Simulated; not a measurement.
## Structure optimisation: mercury, A15

Level of theory: DFT, PBE, plane waves (420 eV) with PAW, scalar-relativistic.

k-point mesh 5×5×5, Fermi-Dirac smearing 0.1 eV, no spin polarisation. Cell and atoms relax.

Starting structure:

```
Hg
1.0
     5.69371    0.00000    0.00000
     0.00000    5.69371    0.00000
     0.00000    0.00000    5.69371
Hg
8
Direct
  0.00000 0.00000 0.00000
  0.50000 0.50000 0.50000
  0.25000 0.00000 0.50000
  0.75000 0.00000 0.50000
  0.50000 0.25000 0.00000
  0.50000 0.75000 0.00000
  0.00000 0.50000 0.25000
  0.00000 0.50000 0.75000
```

Problem. What cell does the relaxation end in?

Solution. Pm-3n with a = 6.318 Å; 31.53 Å³ per atom against 23.07 at the start (36.6 %).

Problem. How much energy does the relaxation gain?

Solution. 114.9 meV per atom.

Cost: the PBE relaxation behind this (8 atoms in its input) needed 66 s of wall time on 2 threads (processor not recorded). The program was a development build.
